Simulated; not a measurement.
The elements of this relaxed trial crystal are hidden behind letters.

```
lattice vectors (Å)
   3.8923   -5.3316    0.0000
   3.8923    5.3316    0.0000
   0.0000    0.0000    3.7843
fractional positions
X 0.5000 0.0000 0.5000
X 0.0000 0.5000 0.5000
Z 0.0000 0.0000 0.0000
Q 0.2621 0.7379 0.0000
Q 0.7379 0.2621 0.0000
Q 0.2538 0.2538 0.5000
Q 0.7462 0.7462 0.5000
```

Theory: DFT PBE, scalar-relativistic, plane waves, PAW. Settings of the last relaxation (7-atom cell): 420 eV, 6×6×8 k points, Gaussian smearing of 0.10 eV, no spin polarisation.

| Property | Result |
| --- | --- |
| Space group | Cmmm (No. 65) |
| Conventional cell | a = 7.785 Å, b = 10.663 Å, c = 3.784 Å |
| Volume per atom | 22.44 Å³ |
| Density | 7.16 g/cm³ |
| Energy over the elements | −1.25 eV/atom |
| Gap on the 6×6×8 mesh of the 7-atom cell | 0 eV (a metal) |

Energies are uncorrected and count from the elements' standard states at the same level.

Problem. X is a d-block element of period 5, Z is a d-block element of period 6 and Q is a p-block element of period 4. Which elements are they?

Solution. X = Zr, Z = Hf, Q = Se, so the formula is HfZr2Se4. Density times volume gives a mean mass of 7.16 × 22.44/1.6605 = 96.8 u per atom, and this set has 96.7 u. Zr has 6 Se at 2.67–2.72 Å, 4 Zr at 3.78–3.89 Å and 4 Hf at 3.80 Å; Hf has 6 Se at 2.74–2.79 Å, 2 Hf at 3.78 Å and 8 Zr at 3.80 Å; around Se on a site of symmetry m2m lie 4 Zr at 2.72 Å and 1 Hf at 2.79 Å; 1 more site not described. Other sets within the hints have nearly the same mass, so mass alone doesn't settle it; this one was computed.

Spin–orbit coupling, which can matter for Hf, is left out. Symmetry constrained the relaxation, so the result can be a saddle point. Another cell of the same search, in C2/m, lies 40 meV/atom lower, so this cell isn't the stable form at this level.

Wall times with 7 atoms in the input, where recorded: PBE single point, 2.8 min; PBE cell relaxation (3 runs), 90 s to 26 min each. They ran on one thread of Intel Xeon at 2.5 GHz (Skylake/Cascade Lake). Launch command: `dft run input.yaml --threads 1 --pin off --max-ram 2560MiB --backend cpu --events-out ev --progress --plain --runs-dir out`. Each time covers all that its run computed. The hosts were shared, so the times are rough. The program was a development build.
